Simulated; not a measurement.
Method: PBE, scalar-relativistic; no spin polarisation; PAW, 420 eV, Γ-centred 12×12×10 mesh, 0.05 eV Gaussian smearing; PAW files: the program's generated set soft_2.

A crystal of composition XN, relaxed at this level of theory, gives this pattern between 10° and 80°.

Cu Kα1 powder pattern (kinematic, no thermal factors).
| 2θ (°) | relative intensity |
| --- | --- |
| 29.23 | 29 |
| 30.75 | 94 |
| 42.94 | 100 |
| 54.67 | 26 |
| 60.62 | 6 |
| 63.20 | 21 |
| 64.05 | 12 |
| 69.51 | 18 |
| 71.92 | 20 |

Task: Which lattice and cell does the pattern come from?

Result: Hexagonal, space group P-6m2 (No. 187), a = 3.355 Å, b = 3.355 Å, c = 3.053 Å, α = 90.00°, β = 90.00°, γ = 120.00°. The line positions fix the lattice at most, not the space group, and lines under 1 % of the strongest aren't listed; this is the group of the computed cell.

The calculation on XN, where X is one element, gave:

| Quantity | Value |
| --- | --- |
| Band gap | 0.04 eV (close to the smearing width) (band path included; the mesh alone gives 0.10 eV) |
| Smallest direct gap | 0.04 eV |
| Bader charges | X 1.84; N -1.84 e |
| Formation energy from the elements (0 K, uncorrected) | -1.23 eV/atom |
| Bulk modulus (Birch–Murnaghan) | 140 GPa |
| Pressure derivative B0′ | 4.0 |

Sites: X on 1a, N on 1f.

Task: Which element is X?
A. Y
B. Sr
C. Rb
D. Nb

Result: A. X is Y, so the compound is YN.

This is a trial structure; measured cells of the compound in the Crystallography Open Database are in space group Fm-3m (rock salt).

Wall time of the runs with 2 atoms in the input, where recorded: PBE fixed-volume relaxation (6 runs), 7.1 to 8.3 s each; PBE single point, 13 s. They ran on 2 threads of Arm Neoverse V2. Launch command: `dft run input.yaml --threads 2 --pin off --max-ram 2662MiB --backend cpu --events-out ev --progress --plain --runs-dir out`. Each time covers all that its run computed. The hosts were shared, so the times are rough. The program was a development build.
